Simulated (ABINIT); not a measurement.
TaTe:

```
Ta Te
1.0
     3.61695    0.00000    0.00000
     0.00000    3.61695    0.00000
     0.00000    0.00000    3.61695
Ta Te
1 1
Direct
  0.00000 0.00000 0.00000
  0.50000 0.50000 0.50000
```

The cell was built by a generator and needn't be a form met in nature.

- Program: ABINIT 10.8.3 (patched build)
- Task: single point
- Functional: PBE
- Potentials or basis: JTH PAW PBE v2.0
- Cutoff: 517 eV
- k mesh: 7 × 7 × 7
- Occupations: fermi-dirac, width 0.05 eV
- Spin: no spin polarisation

On this cell: pressure -16.0 GPa; largest force zero by symmetry; band gap on the k mesh none (metal or under the smearing width).

The same run follows on a disturbed copy (atoms moved at random, drawn with an rms of 0.05 Å):

```
Ta Te
1.0
     3.61695    0.00000    0.00000
     0.00000    3.61695    0.00000
     0.00000    0.00000    3.61695
Ta Te
1 1
Direct
  0.99440 0.00322 0.99910
  0.50813 0.50775 0.49983
```

Task: What does the disturbed cell give?

Result: The energy (extrapolated to zero smearing) moves by +0.4 meV/atom; pressure -15.9 GPa; largest force 0.033 eV/Å; band gap on the k mesh none (metal or under the smearing width).

Forces on the atoms (eV/Å):
```
Ta   0.028  0.017  0.001
Te  -0.028 -0.017 -0.001
```

Stress tensor (GPa, compression positive):
```
-15.89   0.08   0.01
  0.08 -15.90   0.00
  0.01   0.00 -15.90
```

Caveats: so large a pressure means that the cell lies far from this level's equilibrium, or that cutoff or potentials fall short (some runs).

Time and hardware: of two timed runs behind this (PBE single point; inputs of 2 atoms), the shorter took 15 s of wall time and the longer 91 s, on one thread of Arm Neoverse V1. Launch command: `abinit run.abi > log 2>&1`. The hosts were shared with other jobs.
